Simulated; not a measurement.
AlP:

```xyz
2
Lattice="3.5592 0.0000 0.0000 0.0000 3.5592 0.0000 0.0000 0.0000 3.5592" Properties=species:S:1:pos:R:3 pbc="T T T"
Al    1.7796    1.7796    1.7796
P     0.0000    0.0000    0.0000
```

The cell was built by a generator and needn't be a form met in nature.

| Item | Value |
| --- | --- |
| Program | unnamed code |
| Task | relaxation of cell and atoms |
| Functional | revPBE |
| Dispersion | D4 |
| Potentials or basis | built-in PAW |
| Cutoff | 420 eV (not typed: the program's choice for these potentials) |
| k mesh | 8 × 8 × 8 |
| Occupations | fermi-dirac, width 0.05 eV |
| Spin | no spin polarisation |

At the start: volume 22.54 Å³/atom.

Task: How do energy, volume and symmetry change on relaxing?

Result: It ends after 7 steps and the volume is 14.16 Å³/atom (-37.2 %); space group Pm-3m (No. 221, to 0.05 Å).

Step by step:
```
step  energy change (eV)  largest force (eV/Å)  volume (Å³)
   1              0.0000                0.0000        45.09
   2             -0.6705                0.0000        38.81
   3             -1.2037                0.0000        33.14
   4             -1.4123                0.0000        28.06
   5             -1.4130                0.0000        28.34
   6             -1.4130                0.0000        28.31
   7             -1.4122                0.0000        28.31
```

Final structure:
```cif
data_structure
_symmetry_space_group_name_H-M 'P 1'
_symmetry_Int_Tables_number 1
_cell_length_a 3.0479
_cell_length_b 3.0479
_cell_length_c 3.0479
_cell_angle_alpha 90.000
_cell_angle_beta 90.000
_cell_angle_gamma 90.000
_cell_volume 28.31
loop_
_atom_site_label
_atom_site_type_symbol
_atom_site_fract_x
_atom_site_fract_y
_atom_site_fract_z
_atom_site_occupancy
Al1 Al 0.50000 0.50000 0.50000 1
P1 P 0.00000 0.00000 0.00000 1
```

Caveat: the volume moved by over 15 %; the plane-wave basis is chosen anew once the cell has moved, so the energies of steps on either side of that aren't comparable; pairwise dispersion overbinds metals, which lowers pressure and volume; the PAW data sets come from PBE, with cores solved anew for the run's functional, which leaves a small shift of forces and pressure.

The revPBE+D4 cell relaxation behind this (2 atoms in its input) took 8.7 s of wall time on 2 threads of Intel Xeon at 2.7 GHz, with a peak memory of 0.33 GiB. Command: `dft run input.yaml --threads 2 --pin off --max-ram 5632MiB --backend cpu --events-out ev --progress --plain --runs-dir out`. The host was shared with other jobs. The program was a development build.
